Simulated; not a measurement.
## Structure optimisation: scandium, beta-Sn type

The calculation used an electronic-structure code, DFT, PBEsol, plane waves (420 eV) with PAW, scalar-relativistic. (PAW data from PBE, frozen cores regenerated.)

k-point mesh 11×11×8, Fermi-Dirac smearing 0.1 eV, no spin polarisation. Cell and atoms relax.

Starting structure:

```yaml
crystal:
  lattice:
    - [-2.8861208363, 2.8861208363, 1.5758219766]
    - [2.8861208363, -2.8861208363, 1.5758219766]
    - [2.8861208363, 2.8861208363, -1.5758219766]
  atoms:
    - { symbol: Sc, position: [0.0, 0.0, 0.0] }
    - { symbol: Sc, position: [0.75, 0.25, 0.5] }
hamiltonian:
  xc: pbesol
  pseudopotentials:
    kind: paw
    paw:
      Sc: "pseudopotentials/Sc.paw"
basis:
  ecutwfc: 420
  fft_grid_basis: typed
kpoints:
  mp_grid: { grid: [11, 11, 8], shift: [0, 0, 0] }
magnetization:
  spin_polarized: false
scf:
  occupations: { method: fermi_dirac, width: 0.1 }
relax:
  max_steps: 60
  f_tol: 0.01
  cell: {}
```

Problem. What cell does the relaxation end in?

Solution. I4_1/amd with a = 5.545 Å, c = 3.073 Å (c/a = 0.554); 23.62 Å³ per atom against 26.25 at the start (-10.0 %).

Problem. How much energy does the relaxation gain?

Solution. 36.4 meV per atom.

The k-point mesh keeps fewer symmetry operations than the starting structure has, so the cell can leave it.

Timing: the PBEsol relaxation behind this (2 atoms in its input) took 21 s of wall time on 2 threads of Intel Xeon Platinum 8375C (Ice Lake). The host was shared, so the time is rough. The program was a development build.
